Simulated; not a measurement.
## HgF₂ (Fm-3m): G0W0 and the choice of datasets

```
CELL_PARAMETERS angstrom
0.00000 2.75000 2.75000
2.75000 0.00000 2.75000
2.75000 2.75000 0.00000
ATOMIC_POSITIONS crystal
Hg 0.00000 0.00000 0.00000
F 0.25000 0.25000 0.25000
F 0.75000 0.75000 0.75000
```

Held fixed:

* orbitals: PBE
* k mesh: 4×4×4
* empty bands: 268
* response cutoff: 200 eV
* frequencies: plasmon pole, fitted at 0 and 29.36i eV
* q → 0 term: analytic weight of Carrier, Rohra and Görling
* band sums: cut at the band count
* spin-orbit coupling: off

The gap is read direct at Γ, linearised, between the Kohn-Sham band edges among the points solved. The direct gap is read between the top filled and lowest empty Kohn-Sham band at Γ. ε∞ is the electronic dielectric constant on this mesh.

| datasets, wave cutoff | KS gap (eV) | G0W0 gap (eV) | direct at Γ (eV) | ε∞ |
| --- | --- | --- | --- | --- |
| all-electron, 3630 eV | 0.94 | 2.80 | 2.80 | 3.9 |
| hard PAW, 700 eV | 0.93 | 2.79 | 2.79 | 3.9 |
| hand-made PAW, accurate, 1300 eV | 0.93 | 2.79 | 2.79 | 3.9 |
| hand-made PAW, 1050 eV | 0.93 | 2.79 | 2.79 | 3.9 |
| JTH PAW, 700 eV | 0.91 | 2.80 | 2.80 | 3.8 |
| soft PAW (1st gen.), 420 eV | 0.93 | 2.71 | 2.71 | 3.9 |
| norm-conserving, 1320 eV | 0.92 | 2.35 | 2.35 | 3.9 |

Farthest from all-electron, 3630 eV in the G0W0 gap: norm-conserving, 1320 eV (-0.45 eV). The nearest differs by 0.001 eV.

The cell is a model at fixed atoms and needn't be the relaxed known crystal. Soft PAW datasets can miss an all-electron G0W0 gap by more than 5 %. With norm-conserving pseudopotentials the core–valence exchange is only approximate, which can shift gaps by tenths of an eV and RPA lattice constants by most of a per cent. The mesh is coarse, so these are values at the stated settings, not converged ones. Band sums or response are cut, so the gap isn't at its basis limit. Filled d shells converge slowest, and with PAW files the limit can differ from the all-electron one by tenths of an eV.
